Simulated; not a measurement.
**Trial structures of GaW2F: starts and ends**

Theory: DFT PBE, scalar-relativistic, plane waves, PAW. All cells share a 420 eV cutoff and Γ-centred k meshes spaced at most about 0.3 Å⁻¹ (about 0.25 or finer for metals, 2π included). No spin polarisation in the final relaxations.

Each guess was relaxed in cell and atoms at zero pressure, within the symmetry of its start. Temperature and zero-point effects are left out. Coordination counts Ga or W atoms around F (for each partner element, those within 1.25 times its shortest distance or 1.15 times the sum of covalent radii, where it is the nearest in units of that sum or under 1.3; the shortest distance is added where it exceeds 1.18 times the sum of covalent radii).

| guess | made from | start group | V start (Å³/atom) | end group | V end (Å³/atom) | coordination at the end | gap on mesh (eV) | E over the lowest end (meV/atom) |
| --- | --- | --- | --- | --- | --- | --- | --- | --- |
| 1 | random cell | P6/mmm | 19.8 | P6/mmm | 18.4 | F 2 | 0 | 774 |
| 2 | Li2NiN type | P6/mmm | 16.0 | P6/mmm | 17.6 | F 8 | 0 | 818 |
| 3 | HoAgSn2 type | P4/mmm | 14.8 | ? | ? | ? | ? | ? |
| 4 | LiCrS2 type | P-3m1 | 14.6 | P-3m1 | 14.4 | F 6 | 0 | 0 |
| 5 | ZnCdAu2 type | P4/mmm | 14.2 | P4/mmm | 16.3 | F 8 from 3.0 Å | 0 | 311 |

Guess 3 as it starts:

```cif
data_structure
_symmetry_space_group_name_H-M 'P4/mmm'
_symmetry_Int_Tables_number 123
_cell_length_a 3.9723
_cell_length_b 3.9723
_cell_length_c 3.7603
_cell_angle_alpha 90.000
_cell_angle_beta 90.000
_cell_angle_gamma 90.000
_cell_volume 59.33
loop_
_atom_site_label
_atom_site_type_symbol
_atom_site_symmetry_multiplicity
_atom_site_Wyckoff_symbol
_atom_site_fract_x
_atom_site_fract_y
_atom_site_fract_z
_atom_site_occupancy
Ga1 Ga 1 c 0.50000 0.50000 0.00000 1
W1 W 2 e 0.00000 0.50000 0.50000 1
F1 F 1 a 0.00000 0.00000 0.00000 1
```

Question: Predict the end of this guess and its energy over the lowest end.

Answer: It ends in space group P4/mmm (No. 123), with a = 4.075 Å, c = 3.473 Å, 14.4 Å³/atom and no gap. It lies 0.37 eV/atom over the lowest end, above guess 5 and below guess 1. Counting Ga or W atoms around F, this end has F 8 from 2.7 Å and the lowest (guess 4) has F 6.

```yaml
crystal:
  lattice:
    - [4.07459, 0.00000, 0.00000]
    - [0.00000, 4.07459, 0.00000]
    - [0.00000, 0.00000, 3.47282]
  atoms:
    - { symbol: Ga, position: [0.50000, 0.50000, 0.00000] }
    - { symbol: W, position: [0.00000, 0.50000, 0.50000] }
    - { symbol: W, position: [0.50000, 0.00000, 0.50000] }
    - { symbol: F, position: [0.00000, 0.00000, 0.00000] }
```

Energies over the elements count from the elements' standard structures at the same level (F₂ as a molecule), with no fitted energy shifts.

Question: Is the lowest end bound against the elements?

Answer: No: its formation energy is +0.15 eV/atom. It can't be a ground state, since the elements alone are lower.

These runs have no spin–orbit coupling, which can matter for W. A magnetic state wasn't ruled out in cells without spin, among them P-3m1, P4/mmm at 16.3 Å³/atom, P4/mmm at 14.4 Å³/atom, P6/mmm at 18.4 Å³/atom. Cells relaxed within their symmetry can be saddle points. A lower structure may well exist outside this small set. Some structure types and database cells were kept out of the candidates from the start, so a known form may be missing.

Time and hardware: 5 of the runs behind this (PBE cell relaxation; inputs of 4 atoms) took 3.2 to 8.5 min of wall time each (median 3.4 min), on one thread of AMD EPYC 7571. Launch command: `dft run input.yaml --threads 1 --pin off --max-ram 2560MiB --backend cpu --events-out ev --progress --plain --runs-dir out`. The hosts were shared with other jobs. The program was a development build.
